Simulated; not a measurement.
Level of theory: DFT PBE, scalar-relativistic, plane waves, PAW. All cells share a 420 eV cutoff and Γ-centred k meshes spaced at most about 0.3 Å⁻¹ (about 0.25 or finer for metals, 2π included). Spin is collinear in cells that carry moments; the others ran without spin or lost their moments.

All energies are static (0 K, no zero-point motion).

Question: Order these relaxed structures of Yb2Zr by energy, lowest first, with the energy over the lowest of them.
A.
(no moments)
Space group P4/nmm:1 (No. 129). a = 4.546 Å, b = 4.546 Å, c = 8.561 Å, α = 90.00°, β = 90.00°, γ = 90.00°
```json
{"atom": "Yb", "site": "2c", "symmetry": "4mm", "x": "0.0000", "y": "0.5000", "z": "0.3424"}
{"atom": "Yb", "site": "2a", "symmetry": "-4m2", "x": "0.0000", "y": "0.0000", "z": "0.0000"}
{"atom": "Zr", "site": "2c", "symmetry": "4mm", "x": "0.0000", "y": "0.5000", "z": "0.7169"}
```

B.
(no moments)
Space group P6/mmm (No. 191). a = 5.443 Å, b = 5.443 Å, c = 3.226 Å, α = 90.00°, β = 90.00°, γ = 120.00°
```
atom  site  symmetry       x       y       z
  Yb    2d      -6m2  0.3333  0.6667  0.5000
  Zr    1a     6/mmm  0.0000  0.0000  0.0000
```

C.
(parallel moments up to 1.0 μB)
Space group Fd-3m:1 (No. 227). a = 8.851 Å, b = 8.851 Å, c = 8.851 Å, α = 90.00°, β = 90.00°, γ = 90.00°
| atom | site | symmetry | x | y | z |
| --- | --- | --- | --- | --- | --- |
| Yb | 16c | .-3m | 0.1250 | 0.1250 | 0.1250 |
| Zr | 8b | -43m | 0.0000 | 0.0000 | 0.5000 |

D.
(no moments)
Space group P4/mmm (No. 123). a = 4.153 Å, b = 4.153 Å, c = 6.035 Å, α = 90.00°, β = 90.00°, γ = 90.00°
```csv
atom,site,symmetry,x,y,z
Yb,1b,4/mmm,0.0000,0.0000,0.5000
Yb,1c,4/mmm,0.5000,0.5000,0.0000
Zr,1a,4/mmm,0.0000,0.0000,0.0000
```

E.
(no moments)
Space group Fm-3m (No. 225). a = 7.494 Å, b = 7.494 Å, c = 7.494 Å, α = 90.00°, β = 90.00°, γ = 90.00°
```
atom  site  symmetry       x       y       z
  Yb    8c      -43m  0.2500  0.7500  0.7500
  Zr    4a      m-3m  0.0000  0.0000  0.0000
```

Answer: B (0 meV/atom), A (214 meV/atom), C (326 meV/atom), D (546 meV/atom), E (616 meV/atom). Forms: B P6/mmm; A Cu2Sb type, P4/nmm; C cubic Laves (C15) type, Fd-3m; D P4/mmm; E fluorite type, Fm-3m. Counting all near atoms (those within 1.25 times the shortest distance at each site; a plus sign parts nearer from farther groups; a slash parts the counts of unlike sites): B has Yb 11, Zr 14; A has Yb 5+4/8+4, Zr 9; C has Yb 6+6, Zr 16; D has Yb 2/4, Zr 6; E has Yb 4+6, Zr 8. All come from invented guesses. Even the lowest of the cells shown lies +0.25 eV/atom against the elements.

The 4f shell of Yb is treated without a Hubbard U. The magnetic state reached may not be the lowest. Cells relaxed within their symmetry can be saddle points. Some candidate types were left out of the draw beforehand, so a known form may be missing.
